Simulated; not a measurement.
**A trial form of SiSn₇**

The calculation used DFT PBE, scalar-relativistic, plane waves, PAW. Cutoff 420 eV, Gaussian smearing, Γ-centred meshes. Cell and atoms relax first on a coarse mesh, the cell is then made exact in the group found at 0.06 to 0.08 Å, and last on a converged mesh; the steps can't lower the symmetry of their start. No spin polarisation.

A trial structure of SiSn₇ was built thus: random cell by space group and Wyckoff sites (P6/mmm, No. 191). Its size is a rough estimate.

Space group P6/mmm (No. 191). a = 6.590 Å, b = 6.590 Å, c = 5.531 Å, α = 90.00°, β = 90.00°, γ = 120.00°
```csv
atom,site,symmetry,x,y,z
Si,1a,6/mmm,0.0000,0.0000,0.0000
Sn,3g,mmm,0.5000,0.0000,0.5000
Sn,1b,6/mmm,0.0000,0.0000,0.5000
Sn,3f,mmm,0.5000,0.0000,0.0000
```

Formation energies are uncorrected and refer to the elements' standard structures at the same level. The references include grey tin.

Q: Describe the relaxed structure.

A: The symmetry stays P6/mmm (No. 191). The volume per atom grows by 3.6 %, from 26.0 to 26.9 Å³. The shortest distance goes from 2.77 Å (Si–Sn and Sn–Sn) to 3.02 Å (Si–Sn and Sn–Sn). The ratio c/a of the conventional cell changes by a factor of 1.12. Conventional cell: a = 6.420 Å, c = 6.037 Å. Around Si lie 2 Sn at 3.02 Å and 6 Sn at 3.21 Å; Sn on a site of symmetry mmm is surrounded by 2 Sn at 3.02 Å and 6 Sn at 3.21 Å; Sn on a site of symmetry 6/mmm is surrounded by 2 Si at 3.02 Å and 6 Sn at 3.21 Å; around Sn on a second site of symmetry mmm lie 2 Sn at 3.02 Å, 4 Sn at 3.21 Å and 2 Si at 3.21 Å.

```cif
data_structure
_symmetry_space_group_name_H-M 'P6/mmm'
_symmetry_Int_Tables_number 191
_cell_length_a 6.4198
_cell_length_b 6.4198
_cell_length_c 6.0367
_cell_angle_alpha 90.000
_cell_angle_beta 90.000
_cell_angle_gamma 120.000
_cell_volume 215.46
loop_
_atom_site_label
_atom_site_type_symbol
_atom_site_symmetry_multiplicity
_atom_site_Wyckoff_symbol
_atom_site_fract_x
_atom_site_fract_y
_atom_site_fract_z
_atom_site_occupancy
Si1 Si 1 a 0.00000 0.00000 0.00000 1
Sn1 Sn 3 g 0.50000 0.00000 0.50000 1
Sn2 Sn 1 b 0.00000 0.00000 0.50000 1
Sn3 Sn 3 f 0.50000 0.00000 0.00000 1
```

Q: Give its energy and gap.

A:

| Property | Result |
| --- | --- |
| Formation energy | +0.16 eV/atom |
| Gap on the 6×6×6 mesh of the 8-atom cell | 0 eV (a metal) |

It can't be a ground state, since the elements alone are lower.

The last run used Gaussian smearing of 0.10 eV. A structure relaxed within its symmetry needn't be a true minimum. Another cell of the same search, in P-43m, lies 96 meV/atom lower, so this cell isn't the stable form at this level.

Time and hardware: 3 of the runs behind this (PBE cell relaxation; inputs of 8 atoms) took 38 s to 2.4 min of wall time each, on one thread of Intel Xeon Platinum 8259CL (Skylake/Cascade Lake). Launch command: `dft run input.yaml --threads 1 --pin off --max-ram 2560MiB --backend cpu --events-out ev --progress --plain --runs-dir out`. The hosts were shared with other jobs. The program was a development build.
